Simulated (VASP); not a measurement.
# ZnSnN2 (P4/mmm) in VASP: relaxation of cell and atoms with PBE

Aim: the relaxation of cell and atoms of ZnSnN2 with PBE.

Everything below comes from runs of VASP 6.6.1. Logs are shortened: lines on timing, memory, paths and dates and some standing lists are left out, and cuts for length are marked.

**1. The structure**

The structure is tetragonal, space group P4/mmm (No. 123). The conventional cell has a = 4.067 Å, b = 4.067 Å, c = 3.541 Å, α = 90.00°, β = 90.00°, γ = 90.00°. Around Zn (site symmetry 4/mmm) lie 4 N at 2.03 Å. Sn (site symmetry 4/mmm) has 8 N at 2.70 Å as nearest neighbours. Around N (site symmetry mmm) lie 2 Zn at 2.03 Å.

The cell was built by a generator and needn't be a form met in nature.

**2. Relaxation of cell and atoms, PBE**

File INCAR:

```
ALGO     = Fast           # electronic algorithm
EDIFF    = 1E-4           # SCF threshold, eV
EDIFFG   = -0.08          # ionic threshold
ENCUT    = 520            # plane-wave cutoff, eV
GGA      = PE             # functional
IBRION   = 2              # ionic algorithm
ISIF     = 3              # what is computed and relaxed
ISMEAR   = 0              # smearing method
LASPH    = True           # aspherical terms in the spheres
LCHARG   = False          # write CHGCAR
LREAL    = False          # projectors in reciprocal space
LWAVE    = False          # write WAVECAR
NELM     = 60             # most SCF steps
NSW      = 24             # ionic steps
PREC     = Normal         # precision mode
SIGMA    = 0.15           # smearing width, eV
```

File KPOINTS:

```
k-points
0
Gamma
  4 4 4
```

File POSCAR:

```
ZnSnN2
1.0
    4.0668044400      0.0000000000      0.0000000000
    0.0000000000      4.0668044400      0.0000000000
    0.0000000000      0.0000000000      3.5407477600
Zn Sn N
1 1 2
Direct
    0.0000000000      0.0000000000      0.0000000000
    0.5000000000      0.5000000000      0.5000000000
    0.5000000000      0.0000000000      0.0000000000
    0.0000000000      0.5000000000      0.0000000000
```

Potentials or basis: VASP PAW PBE potentials, release 64 (Zn, Sn_d, N).

Command:

```
cat potpaw_PBE.64/Zn/POTCAR potpaw_PBE.64/Sn_d/POTCAR potpaw_PBE.64/N/POTCAR > POTCAR
mpirun -np 1 vasp_std > vasp.out
```

OUTCAR:

```text
EDIFF = 1E-4
   EDIFFG = -0.08
   ENCUT = 520
   GGA = PE
   IBRION = 2
   ISIF = 3
   ISMEAR = 0
   LASPH = True
   LREAL = False
   NELM = 60
   NSW = 24
   PREC = Normal

 ion  position               nearest neighbor table
   1  0.000  0.000  0.000-   3 2.03   4 2.03   4 2.03   3 2.03   2 3.38   2 3.38   2 3.38   2 3.38
                             2 3.38   2 3.38   2 3.38   2 3.38
   2  0.500  0.500  0.500-   3 2.70   4 2.70   3 2.70   4 2.70   3 2.70   3 2.70   4 2.70   4 2.70
                             1 3.38   1 3.38   1 3.38   1 3.38   1 3.38   1 3.38   1 3.38   1 3.38
   3  0.500  0.000  0.000-   1 2.03   1 2.03   2 2.70   2 2.70   2 2.70   2 2.70
   4  0.000  0.500  0.000-   1 2.03   1 2.03   2 2.70   2 2.70   2 2.70   2 2.70

  LATTYP: Found a simple tetragonal cell.
 ALAT       =     4.0668044400
 C/A-ratio  =     0.8706461823

  Lattice vectors:

 A1 = (   4.0668044400,   0.0000000000,   0.0000000000)
 A2 = (   0.0000000000,   4.0668044400,   0.0000000000)
 A3 = (   0.0000000000,   0.0000000000,   3.5407477600)

Analysis of symmetry for initial positions (statically):
=====================================================================
 Subroutine PRICEL returns:
 Original cell was already a primitive cell.

 Routine SETGRP: Setting up the symmetry group for a
 simple tetragonal supercell.

 Subroutine GETGRP returns: Found 16 space group operations
 (whereof 16 operations were pure point group operations)
 out of a pool of 16 trial point group operations.

The static configuration has the point symmetry D_4h.

Analysis of symmetry for dynamics (positions and initial velocities):
=====================================================================
 Subroutine PRICEL returns:
 Original cell was already a primitive cell.

 Routine SETGRP: Setting up the symmetry group for a
 simple tetragonal supercell.

 Subroutine GETGRP returns: Found 16 space group operations
 (whereof 16 operations were pure point group operations)
 out of a pool of 16 trial point group operations.

The dynamic configuration has the point symmetry D_4h.

 Subroutine INISYM returns: Found 16 space group operations
 (whereof 16 operations are pure point group operations),
 and found     1 'primitive' translations

----------------------------------------------------------------------------------------

                                     Primitive cell

  volume of cell :      58.5601

  direct lattice vectors                    reciprocal lattice vectors
     4.066804440  0.000000000  0.000000000     0.245893309  0.000000000  0.000000000
     0.000000000  4.066804440  0.000000000     0.000000000  0.245893309  0.000000000
     0.000000000  0.000000000  3.540747760     0.000000000  0.000000000  0.282426218

  length of vectors
     4.066804440  4.066804440  3.540747760     0.245893309  0.245893309  0.282426218

  position of ions in fractional coordinates (direct lattice)
     0.000000000  0.000000000  0.000000000
     0.500000000  0.500000000  0.500000000
     0.500000000  0.000000000  0.000000000
     0.000000000  0.500000000  0.000000000

  ion indices of the primitive-cell ions
   primitive index   ion index
                 1           1
                 2           2
                 3           3
                 4           4

----------------------------------------------------------------------------------------

 KPOINTS: k-points

Automatic generation of k-mesh.
 Grid dimensions read from file:
 generate k-points for:    4    4    4

 Generating k-lattice:

  Cartesian coordinates                     Fractional coordinates (reciprocal lattice)
     0.061473327  0.000000000  0.000000000     0.250000000  0.000000000  0.000000000
     0.000000000  0.061473327  0.000000000     0.000000000  0.250000000  0.000000000
     0.000000000  0.000000000  0.070606555     0.000000000  0.000000000  0.250000000

  Length of vectors
     0.061473327  0.061473327  0.070606555

  Shift w.r.t. Gamma in fractional coordinates (k-lattice)
     0.000000000  0.000000000  0.000000000

 Subroutine IBZKPT returns following result:
 ===========================================

 Found     18 irreducible k-points:

 Following reciprocal coordinates:
            Coordinates               Weight
  0.000000  0.000000  0.000000      1.000000
  0.250000  0.000000  0.000000      4.000000
  0.500000  0.000000  0.000000      2.000000
  0.250000  0.250000  0.000000      4.000000
  0.500000  0.250000  0.000000      4.000000
  0.500000  0.500000  0.000000      1.000000
[... 10 lines left out ...]
  0.500000  0.250000  0.500000      4.000000
  0.500000  0.500000  0.500000      1.000000
   k-points           NKPTS =     18   k-points in BZ     NKDIM =     18   number of bands    NBANDS=     22
   number of dos      NEDOS =    301   number of ions     NIONS =      4
   total plane-waves  NPLWV =  11520
   dimension x,y,z NGX =    24 NGY =   24 NGZ =   20
   dimension x,y,z NGXF=    48 NGYF=   48 NGZF=   40
   ions per type =               1   1   2
   NGX,Y,Z   is equivalent  to a cutoff of   9.81,  9.81,  9.39 a.u.
   NGXF,Y,Z  is equivalent  to a cutoff of  19.62, 19.62, 18.78 a.u.
 SYSTEM =  unknown system
   PREC   = normal    normal or accurate (medium, high low for compatibility)
   ISTART =      0    job   : 0-new  1-cont  2-samecut
   ICHARG =      2    charge: 1-file 2-atom 10-const
   ISPIN  =      1    spin polarized calculation?
   LNONCOLLINEAR =      F non collinear calculations
   LSORBIT =      F    spin-orbit coupling
   LASPH  =      T    aspherical Exc in radial PAW
   ENCUT  =  520.0 eV  38.22 Ry    6.18 a.u.   7.56  7.56  6.58*2*pi/ulx,y,z
   NELM   =     60;   NELMIN=  2; NELMDL= -5     # of ELM steps
   EDIFF  = 0.1E-03   stopping-criterion for ELM
   LREAL  =      F    real-space projection
   EDIFFG = -.8E-01   stopping-criterion for IOM
   NSW    =     24    number of steps for IOM
   IBRION =      2    ionic relax: 0-MD 1-quasi-New 2-CG
   NFREE  =      1    steps in history (QN), initial steepest desc. (CG)
   ISIF   =      3    stress and relaxation
   ISYM   =      2    0-nonsym 1-usesym 2-fastsym
   POTIM  = 0.5000    time-step for ionic-motion
   TEBEG  =    0.0;   TEEND  =   0.0 temperature during run
   PSTRESS=    0.0 pullay stress
   NELECT =      36.0000    total number of electrons
   NUPDOWN=      -1.0000    fix difference up-down
   EMIN   =  10.00;   EMAX   =-10.00  energy-range for DOS
   EFERMI =   0.00;   METHOD = LEGACY
   ISMEAR =     0;   SIGMA  =   0.15  broadening in eV -4-tet -1-fermi 0-gaus
   EFERMI_NEDOS =   21; number of points for ismear=-14 and -15
   IALGO  =     68    algorithm
   IMIX   =      4    mixing-type and parameters
     AMIX     =   0.40;   BMIX     =  1.00
     AMIX_MAG =   1.60;   BMIX_MAG =  1.00
  volume/ion in A,a.u.               =      14.64        98.80
  Fermi-wavevector in a.u.,A,eV,Ry     =   1.392008  2.630514 26.363832  1.937687
  Thomas-Fermi vector in A             =   2.515792
   LORBIT       =      0    0 simple, 1 ext, 2 COOP (PROOUT), +10 PAW based schemes
   GGA     = PE    functional components
   LHFCALC =     F    Hartree Fock is set to
   AEXX    =    0.0000 exact exchange contribution
   IVDW    =     0    specifies the selected vdW correction
   LEPSILON=     F    determine dielectric tensor
   LRPA    =     F    only Hartree local field effects (RPA)
 conjugate gradient relaxation of ions
 non-spin polarized calculation
 RMM-DIIS sequential band-by-band and
 Gauss-broadening in eV      SIGMA  =   0.15
  energy-cutoff  :      520.00
  volume of cell :       58.56
 maximum number of plane-waves:      1597
   NGX = 15   NGY = 15   NGZ = 13

--------------------------------------- Ionic step        1  -------------------------------------------

 number of electron      36.0000010 magnetization

 Free energy of the ion-electron system (eV)
  ---------------------------------------------------
  ext. energy  EPLUGINS =         0.00000000
  ---------------------------------------------------
  free energy    TOTEN  =       -17.83168473 eV

  energy without entropy =      -17.79130229  energy(sigma->0) =      -17.81149351

------------------------ aborting loop because EDIFF is reached ----------------------------------------

  FORCE on cell =-STRESS in cart. coord.  units (eV):
  Direction    XX          YY          ZZ          XY          YZ          ZX
  --------------------------------------------------------------------------------------
  -------------------------------------------------------------------------------------
  Total       -2.4678780     -2.4678780     -5.1061455      0.0000000     -0.0000000      0.0000000
  in kB      -67.5200405    -67.5200405   -139.7018637      0.0000000     -0.0000000      0.0000000
  external PRESSURE =     -91.5806483 kB  Pullay stress =       0.0000000 kB
[... 289 lines left out ...]
  energy  without entropy=      -18.1547071305  energy(sigma->0) =      -18.17117462

--------------------------------------- Ionic step        9  -------------------------------------------

 number of electron      36.0000057 magnetization

 Free energy of the ion-electron system (eV)
  ---------------------------------------------------
  ext. energy  EPLUGINS =         0.00000000
  ---------------------------------------------------
  free energy    TOTEN  =       -18.19030815 eV

  energy without entropy =      -18.15803910  energy(sigma->0) =      -18.17417363

 E-fermi :   6.7735     XC(G=0): -11.6803

 val. band max:        6.7323464224   @ k =   0.5000   0.2500   0.2500
 cond. band min:       6.8264776847   @ k =   0.5000   0.5000   0.0000
 fundamental gap:      0.0941312623
 Fermi energy:         6.7734601778

 k-point     1 :       0.0000    0.0000    0.0000
  band No.  band energies     occupation
      1     -14.9276      2.00000
      2     -14.8218      2.00000
      3     -14.7763      2.00000
      4     -14.7088      2.00000
      5     -14.7088      2.00000
      6      -9.2782      2.00000
[... 470 lines left out ...]
  FREE ENERGIE OF THE ION-ELECTRON SYSTEM (eV)
  ---------------------------------------------------
  free  energy   TOTEN  =       -18.1903081528 eV

  energy  without entropy=      -18.1580390996  energy(sigma->0) =      -18.17417363

 reached required accuracy - stopping structural energy minimisation
```

Wall time 39 s (1 thread of Intel Xeon Platinum 8488C (Sapphire Rapids), shared host); peak memory 0.15 GiB.

What came out:

- Free energy: -18.1903 eV
- Relaxed volume: 12.67 Å³/atom
- Relaxed cell: a = 4.007 Å, b = 4.007 Å, c = 3.157 Å, α = 90.00°, β = 90.00°, γ = 90.00°
- Space group after relaxing (to 0.05 Å): P4/mmm (No. 123)
- Energy gained by relaxing: 89.7 meV/atom
- Ionic steps: 9
- Pressure after relaxing: 0.6 GPa
- Band gap on the k mesh: none (metal or under the smearing width)

The path:
| step | energy change (eV) | largest force (eV/Å) | pressure (GPa) | volume (Å³) |
| --- | --- | --- | --- | --- |
| 1 | 0.0000 | 0.0000 | -9.16 | 58.56 |
| 2 | -0.2647 | 0.0000 | 0.91 | 51.73 |
| 3 | -0.2639 | 0.0000 | 3.86 | 50.76 |
| 4 | -0.2658 | 0.0000 | 2.56 | 51.19 |
| 5 | -0.3525 | 0.0000 | 1.73 | 49.91 |
| 6 | -0.3553 | 0.0000 | 1.14 | 50.11 |
| 7 | -0.3553 | 0.0000 | 2.13 | 50.07 |
| 8 | -0.3560 | 0.0000 | -1.43 | 51.35 |
| 9 | -0.3586 | 0.0000 | 0.59 | 50.69 |

Final structure:
```
CELL_PARAMETERS angstrom
4.00691 0.00000 0.00000
0.00000 4.00691 0.00000
0.00000 0.00000 3.15732
ATOMIC_POSITIONS crystal
Zn 0.00000 0.00000 0.00000
Sn 0.50000 0.50000 0.50000
N 0.50000 0.00000 0.00000
N 0.00000 0.50000 0.00000
```

Caveat: the k mesh is coarse (spacing up to 0.44 Å⁻¹), so the values aren't converged; the relaxation stopped at a loose force limit of 0.08 eV/Å, so its end isn't a converged minimum.
